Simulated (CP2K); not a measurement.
Runs of CP2K 2026.2 on TePt. Symmetry: Pm-3m, No. 221, cubic system. Conventional cell: a = 3.559 Å, b = 3.559 Å, c = 3.559 Å, α = 90.00°, β = 90.00°, γ = 90.00°. Pt (site symmetry m-3m) has 8 Te at 3.08 Å as nearest neighbours. Te (site symmetry m-3m) has 8 Pt at 3.08 Å as nearest neighbours. Measurements of this composition are mostly on another form, of space group No. 166.

```csv
level,cutoff of the non-local correlation (Ry),gap on the mesh (eV),pressure (GPa)
SCAN,-,none,-11.3
RPBE,-,none,(b)
PBE,-,none,-8.6
vdW-DF2,300,none,4.0
BEEF-vdW,300,none,-5.4
PBEsol,-,none,-12.7
LDA,-,none,(a)
```

Alike in all rows: task single point; potentials or basis POTENTIAL_UZH Pt GTH-PBE-q18, Te GTH-PBE-q6; TZVP-MOLOPT-PBE-GTH basis; no spin polarisation; cell as given; k mesh 8 × 8 × 8; smearing fermi-dirac 0.05 eV.

Estimate the missing entries.

(a) -14.0; (b) -6.9.

Caveats: the basis of atomic orbitals isn't converged, which shifts pressures, moduli and gaps; the potentials were made for another functional, which shifts forces and pressure (some runs).

A k mesh can miss the band edges, and the runs leave out spin-orbit coupling on Pt, Te.

A gap of «none» marks a metal or a gap under the smearing width.

Not every run made on this cell is shown here.

Wall-clock times with 2 atoms in the input: LDA single point, 19 s; RPBE single point, 20 s; PBE single point, 20 s; PBEsol single point, 21 s; vdW-DF2 single point, 21 s; BEEF-vdW single point, 22 s; SCAN single point, 39 s. They ran on one thread of Arm Neoverse V2. Each time covers all that its run computed. The hosts were shared with other jobs.
